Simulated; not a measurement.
CdO, CdS, CdTe: one prototype (zincblende), with O, S, Te on the same site. Each was relaxed with r2SCAN, and the gaps are read on those cells (d direct, i indirect). The cells were built from prototypes, so some may not be known phases; spin polarisation is off.

```tsv
compound	a (Å)	gap, PBE (eV)	gap, r2SCAN (eV)	gap, HSE06 (eV)
CdS	5.878	1.10 d (Γ)	1.54 d (Γ)	2.11 d (Γ)
CdTe	6.560	0.66 d (Γ)	1.16 d (Γ)	1.53 d (Γ)
```

Q: Fill in the row for CdO.

A:
```tsv
compound	a (Å)	gap, PBE (eV)	gap, r2SCAN (eV)	gap, HSE06 (eV)
CdO	5.071	0	0.06 d (Γ)	0.99 d (Γ)
```
Cd has 4 O at 2.20 Å; O has 4 Cd at 2.20 Å.

Spin-orbit coupling is left out, which matters wherever the heavy atoms make up the band edges.

Gaps or overlaps of about a tenth of an eV are at the limit of these meshes: between the points read a gap can be smaller or closed.

The meshes of the hybrids are coarse, so their gaps aren't converged to the digits shown.

Timing: 16 timed runs behind this (inputs of 2 atoms) took 1.5 to 42 s of wall time each (median 5.4 s), on 2 to 4 threads of AMD EPYC 7R43 (Zen 3) or Arm Neoverse V2. The hosts were shared with other jobs. The program was a development build.
